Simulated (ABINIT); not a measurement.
TiAs:

```
Ti As
1.0
     3.19461    0.00000    0.00000
     0.00000    3.19461    0.00000
     0.00000    0.00000    3.19461
Ti As
1 1
Direct
  0.50000 0.50000 0.50000
  0.00000 0.00000 0.00000
```

The cell was built by a generator and needn't be a form met in nature.

| Property | Result |
| --- | --- |
| Program | ABINIT 10.8.3 (patched build) |
| Task | single point |
| Functional | PBE |
| Potentials or basis | JTH PAW PBE v2.0 |
| Cutoff | 408 eV |
| k mesh | 8 × 8 × 8 |
| Occupations | fermi-dirac, width 0.05 eV |
| Spin | no spin polarisation |

On this cell: pressure 0.0 GPa; largest force zero by symmetry; band gap on the k mesh none (metal or under the smearing width).

The same run follows on a disturbed copy (atoms moved at random, drawn with an rms of 0.05 Å):

```
Ti As
1.0
     3.19461    0.00000    0.00000
     0.00000    3.19461    0.00000
     0.00000    0.00000    3.19461
Ti As
1 1
Direct
  0.51065 0.49556 0.50964
  0.99830 0.98785 0.99490
```

Question: What changes?

Answer: The energy (extrapolated to zero smearing) moves by +3.7 meV/atom; pressure 0.2 GPa; largest force 0.221 eV/Å; band gap on the k mesh none (metal or under the smearing width).

Forces in eV/Å, atoms in the order of the input:
```
Ti  -0.132 -0.081 -0.157
As   0.132  0.081  0.157
```

Stress tensor (GPa, compression positive):
```
0.17 0.12 0.22
0.12 0.22 0.14
0.22 0.14 0.11
```

Timing: of two timed runs behind this (PBE single point; inputs of 2 atoms), the shorter took 16 s of wall time and the longer 1.7 min, on one thread of Arm Neoverse V1. Launch command: `abinit run.abi > log 2>&1`. The hosts were shared, so the times are rough.
